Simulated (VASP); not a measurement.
# GaSb, relaxation of the cell: which settings are enough?

GaSb, F-43m (no. 216), 2 atoms in the cell. LAK; PAW potentials Sb, Ga_d (PBE set). VASP 6.6.1. The cell is changed on purpose: volume scaled by 0.95.

Wanted: cell volume within 0.2 %; lattice lengths within 0.1 %; shortest distances from each atom, periodic images included within 0.005 Å.

What the run is for: cell.

Caution: the series after EDIFF ran at its loose choice, so their scatter is partly unfinished convergence.

The series start from Plane-wave cutoff (eV): 430; k-point mesh: 5 × 5 × 5; Relaxation passes: 2; Ionic threshold (EDIFFG): -0.005; Electronic threshold (eV): 1e-6; Precision mode (PREC): Accurate; Relaxation algorithm: IBRION=2 POTIM=0.5. Each series keeps the choices made before it, and each single choice may use up half of a tolerance. Times cover all steps of a run.

## Plane-wave cutoff (eV)

| Plane-wave cutoff (eV) | Cell volume (Å³) | Lattice lengths, largest deviation against the largest value | Shortest distances from each atom, periodic images included, largest deviation (Å) | Time (s) |
|---|---|---|---|---|
| 280 | 60.64 | 0.38 % | 0.0103 | 111 |
| 330 | 61.3 | 0.023 % | 0.0006 | 122 |
| 370 | 61.09 | 0.14 % | 0.0037 | 134 |
| 430 | 61.26 | 0.044 % | 0.0012 | 203 |
| 500 | 61.33 | 0.0036 % | 0.0001 | 175 |
| 600 | 61.42 | 0.046 % | 0.0012 | 180 |
| 750 (reference) | 61.34 | 0 % | 0.0000 | 304 |

Chosen: 750; the next looser run is off by more than half of the tolerance, so convergence isn't shown beyond this value.

## k-point mesh

| k-point mesh | Cell volume (Å³) | Lattice lengths, largest deviation against the largest value | Shortest distances from each atom, periodic images included, largest deviation (Å) |
|---|---|---|---|
| 3 × 3 × 3 | 62.09 | 0.41 % | 0.0112 |
| 4 × 4 × 4 | 61.42 | 0.054 % | 0.0015 |
| 5 × 5 × 5 | 61.34 | 0.0077 % | 0.0002 |
| 7 × 7 × 7 | 61.31 | 0.0097 % | 0.0003 |
| 8 × 8 × 8 (reference) | 61.32 | 0 % | 0.0000 |

Chosen: 5 × 5 × 5, the loosest value from which every tighter one stays within half of the tolerance.

## Relaxation passes

| Relaxation passes | Cell volume (Å³) | Lattice lengths, largest deviation against the largest value | Shortest distances from each atom, periodic images included, largest deviation (Å) |
|---|---|---|---|
| 1 | 61.24 | 0.051 % | 0.0014 |
| 2 | 61.34 | 0 % | 0.0000 |
| 3 (reference) | 61.34 | 0 % | 0.0000 |

Chosen: 2.

## Ionic threshold (EDIFFG)

| Ionic threshold (EDIFFG) | Cell volume (Å³) | Lattice lengths, largest deviation against the largest value | Shortest distances from each atom, periodic images included, largest deviation (Å) |
|---|---|---|---|
| -0.05 | 61.26 | 0.043 % | 0.0012 |
| -0.02 | 61.26 | 0.043 % | 0.0012 |
| -0.01 | 61.37 | 0.015 % | 0.0004 |
| -0.005 | 61.34 | 0 % | 0.0000 |
| -0.002 (reference) | 61.34 | 0 % | 0.0000 |

Chosen: -0.01.

## Electronic threshold (eV)

| Electronic threshold (eV) | Cell volume (Å³) | Lattice lengths, largest deviation against the largest value | Shortest distances from each atom, periodic images included, largest deviation (Å) |
|---|---|---|---|
| 0.0001 | 61.43 | 0.028 % | 0.0008 |
| 1e-5 | 61.32 | 0.028 % | 0.0008 |
| 1e-6 | 61.37 | 0.0061 % | 0.0002 |
| 1e-7 (reference) | 61.38 | 0 % | 0.0000 |

Chosen: 0.0001.

## Precision mode (PREC)

| Precision mode (PREC) | Cell volume (Å³) | Lattice lengths, largest deviation against the largest value | Shortest distances from each atom, periodic images included, largest deviation (Å) | Time (s) |
|---|---|---|---|---|
| Normal | 61.37 | 0.031 % | 0.0008 | 161 |
| Accurate (reference) | 61.43 | 0 % | 0.0000 | 405 |

Chosen: Normal.

## Relaxation algorithm

| Relaxation algorithm | Cell volume (Å³) | Lattice lengths, largest deviation against the largest value | Shortest distances from each atom, periodic images included, largest deviation (Å) | Time (s) |
|---|---|---|---|---|
| IBRION=2 POTIM=0.5 | 61.37 | 0 % | 0.0000 | 161 |
| IBRION=2 POTIM=0.2 | 61.27 | 0.056 % | 0.0015 | 269 |
| IBRION=1 POTIM=0.5 | 61.34 | 0.016 % | 0.0004 | 207 |
| IBRION=1 POTIM=0.2 | 61.36 | 0.0036 % | 0.0001 | 162 |

Chosen: IBRION=2 POTIM=0.5; no other choice that stays within half of the tolerance saves 30 % of the time.

## All choices together

| Input | Cell volume (Å³) | Lattice lengths, largest deviation against the largest value | Shortest distances from each atom, periodic images included, largest deviation (Å) |
|---|---|---|---|
| the program's defaults (naive) | 60.78 | 0.31 % | 0.0085 |
| chosen settings | 61.37 | 0.0061 % | 0.0002 |
| reference settings throughout | 61.36 | 0 % | 0.0000 |

The chosen settings stay within the tolerance of the reference run, but the reference itself isn't shown to be converged in: Plane-wave cutoff (eV).

Values of the reference run: Lattice lengths: 4.427, 4.427, 4.427 Å; Shortest distances from each atom, periodic images included: 2.711, 2.711, 2.711, 2.711, 2.711, 2.711, 2.711, 2.711 Å.

## The input

INCAR.step1:
```
  METAGGA = LAK
  ISMEAR = 0
  SIGMA = 0.03
  LWAVE = False
  LCHARG = False
  NSW = 80
  PREC = Normal
  LASPH = True
  LREAL = False
  ALGO = Normal
  EDIFF = 1E-4
  NELM = 120
  GGA_COMPAT = False
  IBRION = 2
  ISIF = 3
  EDIFFG = -0.01
  NELMIN = 4
  ENCUT = 750
  EFERMI = MIDGAP
  LMIXTAU = True
  KPAR = 2
  POTIM = 0.5
```

INCAR.step3, as INCAR.step1 but for:
```
- NSW = 80
- IBRION = 2
- ISIF = 3
- EDIFFG = -0.01
- NELMIN = 4
- POTIM = 0.5
+ ISIF = 2
```

KPOINTS:
```
Automatic mesh
0
Gamma
  5 5 5
  0 0 0
```

POSCAR.step1:
```
GaSb
1.0
    0.0000000000      3.0071425243      3.0071425243
    3.0071425243      0.0000000000      3.0071425243
    3.0071425243      3.0071425243      0.0000000000
Sb Ga
1 1
Direct
    0.7500000000      0.7500000000      0.7500000000
    0.0000000000      0.0000000000      0.0000000000
```

Commands (each step's output is kept before the next begins):
```
cat potpaw_PBE.64/Sb/POTCAR potpaw_PBE.64/Ga_d/POTCAR > POTCAR
cp INCAR.step1 INCAR
cp POSCAR.step1 POSCAR
mpirun -np 2 vasp_std > vasp.out
cp CONTCAR POSCAR
mpirun -np 2 vasp_std > vasp.out
cp CONTCAR POSCAR
cp INCAR.step3 INCAR
mpirun -np 2 vasp_std > vasp.out
```

The chosen input took VASP 6.6.1 161 s on 2 cores (Intel Xeon Platinum 8488C (Sapphire Rapids)), a shared host.

## An input that fails: too few ionic steps

It ends without the result that was asked for.

Changes against the starting input:
```
(steps 1 and 2)
- NSW = 80
- NELM = 120
+ NSW = 2
+ NELM = 94
```
